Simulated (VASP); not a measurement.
# NaF: relaxed cell and band gap, by functional

NaF, Fm-3m (no. 225), 2 atoms in the cell.

| Functional | Volume (Å³/atom) | Change from the starting volume (fraction) | Gap, path and mesh (eV) |
|---|---|---|---|
| MVS (libxc) | 11.18 | -0.104 | 8.45 |
| revM06-L (libxc) | 12.66 | 0.014 | 7.26 |
| MN15-L (libxc) | 12.65 | 0.013 | 6.33 |
| mBEEF (libxc) | 11.99 | -0.040 | 7.50 |

## Input of the first row

INCAR.step1:
```
  ALGO = Normal
  EDIFF = 1E-5
  ENCUT = 600
  GGA = PE
  GGA_COMPAT = F
  ISIF = 2
  ISMEAR = 0
  KPAR = 2
  LASPH = T
  LCHARG = F
  LREAL = F
  LWAVE = T
  NELM = 150
  PREC = Accurate
  SIGMA = 0.02
```

INCAR.step2:
```
  ALGO = Normal
  EDIFF = 1E-7
  EDIFFG = -0.005
  ENCUT = 600
  GGA_COMPAT = F
  IBRION = 2
  ISIF = 3
  ISMEAR = 0
  ISTART = 1
  KPAR = 2
  LASPH = T
  LCHARG = F
  LIBXC1 = MGGA_X_MVS
  LIBXC2 = GGA_C_REGTPSS
  LMIXTAU = T
  LREAL = F
  LWAVE = F
  METAGGA = LIBXC
  NELM = 150
  NSW = 60
  PREC = Accurate
  SIGMA = 0.02
```

INCAR.step3, as INCAR.step2 but for:
```
- ISTART = 1
- NSW = 60
+ NSW = 40
```

INCAR.step4, as INCAR.step3 but for:
```
- EDIFFG = -0.005
- IBRION = 2
- ISIF = 3
- NSW = 40
+ ISIF = 2
+ NBANDS = 14
```

KPOINTS:
```
k-points
0
Gamma
  8 8 8
```

KPOINTS_OPT:
```
path GXWKGLUWLK,UX
8
line-mode
reciprocal
 0.0000000000  0.0000000000  0.0000000000  G
 0.5000000000  0.0000000000  0.5000000000  X

 0.5000000000  0.0000000000  0.5000000000  X
 0.5000000000  0.2500000000  0.7500000000  W

 0.5000000000  0.2500000000  0.7500000000  W
 0.3750000000  0.3750000000  0.7500000000  K

 0.3750000000  0.3750000000  0.7500000000  K
 0.0000000000  0.0000000000  0.0000000000  G

 0.0000000000  0.0000000000  0.0000000000  G
 0.5000000000  0.5000000000  0.5000000000  L

 0.5000000000  0.5000000000  0.5000000000  L
 0.6250000000  0.2500000000  0.6250000000  U

 0.6250000000  0.2500000000  0.6250000000  U
 0.5000000000  0.2500000000  0.7500000000  W

 0.5000000000  0.2500000000  0.7500000000  W
 0.5000000000  0.5000000000  0.5000000000  L

 0.5000000000  0.5000000000  0.5000000000  L
 0.3750000000  0.3750000000  0.7500000000  K

 0.6250000000  0.2500000000  0.6250000000  U
 0.5000000000  0.0000000000  0.5000000000  X
```

POSCAR.step1:
```
NaF
1.0
    0.0000000000      2.3200000000      2.3200000000
    2.3200000000      0.0000000000      2.3200000000
    2.3200000000      2.3200000000      0.0000000000
Na F
1 1
Direct
    0.0000000000      0.0000000000      0.0000000000
    0.5000000000      0.5000000000      0.5000000000
```

Commands (each step's output is kept before the next begins):
```
cat potpaw_PBE.64/Na_pv/POTCAR potpaw_PBE.64/F/POTCAR > POTCAR
cp INCAR.step1 INCAR
cp POSCAR.step1 POSCAR
mpirun -np 2 vasp_std > vasp.out
cp INCAR.step2 INCAR
mpirun -np 2 vasp_std > vasp.out
cp CONTCAR POSCAR
rm WAVECAR CHG
cp INCAR.step3 INCAR
mpirun -np 2 vasp_std > vasp.out
cp CONTCAR POSCAR
rm WAVECAR CHG
cp INCAR.step4 INCAR
mpirun -np 2 vasp_std > vasp.out
```

Changes of the last row against the first:
```
(steps 2 and 3 and 4)
- LIBXC1 = MGGA_X_MVS
- LIBXC2 = GGA_C_REGTPSS
+ LIBXC1 = MGGA_X_MBEEF
+ LIBXC2 = GGA_C_PBE_SOL
```

VASP 6.6.1 took 337 s on 2 cores (Intel Xeon Platinum 8488C (Sapphire Rapids)), a shared host.
